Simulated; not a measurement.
Input

```yaml
crystal:
  lattice:
    - [3.2012155149, 0.0, 0.0]
    - [0.0, 3.2012155149, 0.0]
    - [0.0, 0.0, 3.2012155149]
  atoms:
    - { symbol: "Y", position: [0.0, 0.0, 0.0] }
hamiltonian:
  xc: pbesol
  pseudopotentials:
    kind: paw
    paw:
      "Y": "pseudopotentials/Y.paw"
basis:
  ecutwfc: 420
  fft_grid_basis: typed
kpoints:
  mp_grid: { grid: [11, 11, 11], shift: [0, 0, 0] }
magnetization:
  spin_polarized: false
scf:
  occupations: { method: fermi_dirac, width: 0.1 }
  lower_state_search: "off"
output:
  stress: true
  write_density: true
  write_potential: true
  elf: true
  volumetric_format: npy
```

Output

```
Warning: the record states the generating functional pbe (its physics header spells it `PBE`), which answers neither for hamiltonian.xc's functional nor for the pbesol family's — results may be inconsistent (PPs are generated against a specific XC)
Engine: dft, aarch64-unknown-linux-gnu
Pseudopotentials: kind: paw
Pseudopotential: Y, paw, valence charge 11, recommended cutoff 420 eV (normal) 
Functional definition: PBEsol
  exchange = pbesol_x
  correlation = pbesol_c
Crystal: 1 atoms, lattice volume = 32.805 Å³
Basis set: ecut = 420 eV, 619 PW (Γ)
Bands: 10, of which v1, the nominal top of the filled ones, is band 6 counted from 1 (5 counted from 0)
Symmetry: 48 space group operations
Space group: Pm-3m (ITA 221), of the structure as read, at distance tolerance 3.2e-5 Å
k-points: 56 of 1331
Non-local potential: Y, projectors of the file, l = 0: 3, l = 1: 2, l = 2: 2, l = 3: 1
PAW form: soft (Blöchl's): semilocal exchange-correlation on the pseudo side does not see the compensation charge
PAW frozen core: Y, regenerated for the run's functional, and the local potential with it (the file was generated under x = pbe(κ = 0.804, μ = 0.2195149727645171), c = pbe(β = 0.06672455060314922))
PAW one-centre angular grid: Y, 590 points (default); XC on 64 Gauss nodes
Initial density: superposition of atomic densities (neutral atoms: chi_scale 0, normalization atom), corrected by the library's trained network
Initial wavefunctions: pseudopotential atomic-orbital guess
Functional: x = pbesol(κ = 0.804, μ = 0.12345679012345678), c = pbesol(β = 0.046)
SCF iter   1: F=—  HF=-3794.321787 eV  |F-HF|=—  |Δ(HF+E_count)|=         —  Δρ=5.96e-3  dr2=1.43e-2  ethr=1.77e-3  ⟨swp⟩=5.0  Hψ=3220  notcnv=0
SCF iter   2: F=—  HF=-3794.320074 eV  |F-HF|=—  |Δ(HF+E_count)|=   1.71e-3  Δρ=3.78e-3  dr2=6.53e-3  ethr=1.30e-4  ⟨swp⟩=1.0  Hψ=1008  notcnv=0
SCF iter   3: F=—  HF=-3794.318604 eV  |F-HF|=—  |Δ(HF+E_count)|=   1.47e-3  Δρ=5.19e-4  dr2=5.88e-5  ethr=5.93e-5  ⟨swp⟩=2.0  Hψ=659  notcnv=0
SCF iter   4: F=—  HF=-3794.318595 eV  |F-HF|=—  |Δ(HF+E_count)|=   8.43e-6  Δρ=1.55e-4  dr2=9.88e-6  ethr=5.34e-7  ⟨swp⟩=2.0  Hψ=890  notcnv=0
SCF iter   5: F=—  HF=-3794.318592 eV  |F-HF|=—  |Δ(HF+E_count)|=   3.58e-6  Δρ=4.94e-5  dr2=9.15e-7  ethr=8.98e-8  ⟨swp⟩=2.7  Hψ=863  notcnv=0
SCF iter   6: F=-3794.318591 eV  HF=-3794.318591 eV  |F-HF|=8.96e-9  |Δ(HF+E_count)|=   3.76e-7  Δρ=6.22e-6  dr2=1.18e-8  ethr=9.09e-10  ⟨swp⟩=9.0  Hψ=3839  notcnv=0
SCF 1 converged in 6 iterations: F = -3794.318591 eV  dr2 = 1.18e-8
SCF converged after 6 iterations
Free energy (F): -3794.318591 eV
Harris-Foulkes:  -3794.318591 eV  (|F-HF|=8.96e-9)
Internal energy: -3794.242703 eV  (E = F + TS)
E sigma→0 (E₀):  -3794.280647 eV
Entropy (-TS):   -0.075889 eV (-75.889 meV/atom)
Fermi energy:    9.224895 eV
--- Per-component energies (eV) ---
  E_band       = -123.838943
  E_kinetic    = 305.866616
  E_local      = -641.529467  (includes V_loc(G=0)·N_el)
  E_nonlocal   = 52.386228
  E_hartree    = 206.052626
  E_xc         = -171.399449
  E_vxc        = -197.796241  (∫ρ·V_xc dr)
  E_paw        = -2773.626108  (= ΣΔE_a)
  E_vpaw       = -54.868528  (= ΣTr[D̂ρ^β])
  E_aug_tail   = 0.000002  (compensation charges beyond the density's cutoff)
  E_ewald      = -772.141924
  E_core_change = 0.148773  (= ΣΔE_core)
  E_smearing   = -0.075889  (= −TS)
  E_closure    = 0.000000  (closes the sum)
  Σ components = -3794.318591   (vs F -3794.318591, Δ=0.00e0)
--- Stress (GPa, compression-positive) ---
       -0.073907       0.000000       0.000000
        0.000000      -0.073907       0.000000
       -0.000000       0.000000      -0.073907
  P = ⅓ Tr σ = -0.0739 GPa (-0.739 kbar)
--- Band table (eV; the first three rows and the last of 56) ---
  k-point 0: bands = ["-33.5400", "-13.1571", "-13.1571", "-13.1571", "4.6998", "8.5367", "8.5367", "14.7716", "14.7716", "14.7716"]
  k-point 1: bands = ["-33.5333", "-13.2288", "-13.1510", "-13.1510", "4.8694", "8.5886", "8.6916", "14.4343", "14.4343", "14.7931"]
  k-point 2: bands = ["-33.5152", "-13.4169", "-13.1348", "-13.1348", "5.3369", "8.7332", "9.0994", "13.7119", "13.7119", "14.8513"]
  k-point 55: bands = ["-33.2964", "-13.7600", "-13.7575", "-13.7575", "8.5207", "8.6506", "8.6506", "15.1330", "15.7628", "15.7628"]
```

Command:

```sh
dft run input.yaml --threads 2 --pin off --max-ram 5120MiB --backend cpu --events-out ev --progress --plain --runs-dir out
```

On 2 threads of Arm Neoverse V2 (shared host) this took about 0.9 s of wall time and 1.4 s of CPU time.
